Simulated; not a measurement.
The calculation used DFT PBE, scalar-relativistic, plane waves, PAW. All cells share a 420 eV cutoff and Γ-centred k meshes spaced at most about 0.3 Å⁻¹ (about 0.25 or finer for metals, 2π included). Spin is collinear.

All energies are static (0 K, no zero-point motion).

Compare these two cells of ScCoC₄N₄, each relaxed at this level.

1. (parallel moments up to 1.4 μB)

```xyz
10
Lattice="5.9270 0.0000 0.0000 0.0000 5.9270 0.0000 0.0000 0.0000 5.9270" Properties=species:S:1:pos:R:3 pbc="T T T"
Sc    2.9635    2.9635    2.9635
Co    0.0000    0.0000    0.0000
C     1.0800    1.0800    1.0800
C     1.0800    4.8470    4.8470
C     4.8470    1.0800    4.8470
C     4.8470    4.8470    1.0800
N     1.7635    1.7635    1.7635
N     1.7635    4.1635    4.1635
N     4.1635    1.7635    4.1635
N     4.1635    4.1635    1.7635
```

2. (parallel moments up to 1.9 μB, with smaller opposite ones on Sc)

```xyz
10
Lattice="6.1210 0.0000 0.0000 0.0000 6.1210 0.0000 0.0000 0.0000 6.1210" Properties=species:S:1:pos:R:3 pbc="T T T"
Sc    0.0000    0.0000    0.0000
Co    3.0605    3.0605    3.0605
C     1.2870    1.2870    1.2870
C     1.2870    4.8340    4.8340
C     4.8340    1.2870    4.8340
C     4.8340    4.8340    1.2870
N     1.9646    1.9646    1.9646
N     1.9646    4.1564    4.1564
N     4.1564    1.9646    4.1564
N     4.1564    4.1564    1.9646
```

Question: Which arrangement of the elements on these sites is preferred, and by what margin?

Answer: Cell 1 is lower, by 226 meV/atom. The two share one framework of sites and differ in which element sits where. Cell 1 has space group P-43m (No. 215), 20.8 Å³/atom and no gap on its mesh; cell 2 has space group P-43m (No. 215), 22.9 Å³/atom and no gap. The shortest distance is 1.18 Å (C–N) in cell 1 and 1.17 Å (C–N) in cell 2. The denser one is the lower, and pressure would at first widen the difference. In cell 1, Sc has 4 N at 2.08 Å; Co is surrounded by 4 C at 1.87 Å; around C lie 1 N at 1.18 Å and 1 Co at 1.87 Å; around N lie 1 C at 1.18 Å and 1 Sc at 2.08 Å. In cell 2, Sc is surrounded by 4 C at 2.23 Å; around Co lie 4 N at 1.90 Å; C is surrounded by 1 N at 1.17 Å and 1 Sc at 2.23 Å; N has 1 C at 1.17 Å and 1 Co at 1.90 Å. Both come from invented guesses.

In such compounds of Co a zero gap at this level may well be an artefact, since no Hubbard U is applied. The magnetic state reached may not be the lowest. Cells relaxed within their symmetry can be saddle points.
